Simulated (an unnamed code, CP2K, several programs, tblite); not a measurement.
Energy against volume for Cu2Te (antifluorite), at fixed shape and fractional coordinates, computed by several methods (PBE and r2SCAN, where shown, with plane waves in the unnamed code); the cell shown is that of r2SCAN. It is cubic, Fm-3m (No. 225); a = 6.119 Å in the conventional setting, 19.09 Å³ an atom. Around Te lie 8 Cu at 2.65 Å; around Cu lie 4 Te at 2.65 Å. No spin polarisation. The prototype was imposed, so other structures may be more stable. Energies count from each curve's lowest point; fits are third-order Birch-Murnaghan.

```
CELL_PARAMETERS angstrom
0.00000 3.05957 3.05957
3.05957 0.00000 3.05957
3.05957 3.05957 0.00000
ATOMIC_POSITIONS crystal
Te 0.00000 0.00000 0.00000
Cu 0.25000 0.25000 0.25000
Cu 0.75000 0.75000 0.75000
```

PBE/SZV (CP2K), on the shape of the cell shown:
```
V (Å³/atom)  E (meV/atom)
     16.802        318.05
     17.948        163.17
     19.094         69.31
     20.239         18.43
     21.385          0.00
```
The lowest point is an end point, so the minimum isn't bracketed.

PBE/DZVP (CP2K), on the shape of the cell shown:

| V (Å³/atom) | E (meV/atom) |
| --- | --- |
| 16.802 | 174.90 |
| 17.948 | 68.08 |
| 19.094 | 14.85 |
| 20.239 | 0.00 |
| 21.385 | 12.90 |

V₀ = 20.22 Å³ an atom and B₀ = 68 GPa.

Question: PBE, on the shape of its own relaxed cell, gives
```
V (Å³/atom)  E (meV/atom)
     18.452         17.57
     19.041          4.13
     19.630          0.00
     20.218          3.62
     20.807         13.70
```
What equilibrium volume and bulk modulus follow?

Answer: V₀ = 19.63 Å³ an atom and B₀ = 70 GPa.

light PBE (260 eV, its own mesh), on the shape of the cell shown:

| V (Å³/atom) | E (meV/atom) |
| --- | --- |
| 17.566 | 80.14 |
| 18.330 | 49.46 |
| 19.094 | 7.50 |
| 19.857 | 67.51 |
| 20.621 | 60.30 |
| 21.385 | 0.00 |

The points scatter about a smooth fit, as a low cutoff and a light mesh can make them, so no fit is quoted.

Question: GFN2-xTB (tblite), on the shape of the cell shown, as a cluster of 96 atoms at the zone centre, gives
```tsv
V (Å³/atom)	E (meV/atom)
16.802	158.42
17.948	70.75
19.094	20.54
20.239	0.00
21.385	3.09
```
What equilibrium volume and bulk modulus follow?

Answer: V₀ = 20.64 Å³ an atom and B₀ = 55 GPa.

Wall time of the runs, where recorded: PBE single point in the unnamed code (11 runs, 3 atoms), 0.44 to 0.95 s each on 2 threads. They ran on Arm Neoverse V2. The hosts were shared with other jobs. The unnamed code was a development build.
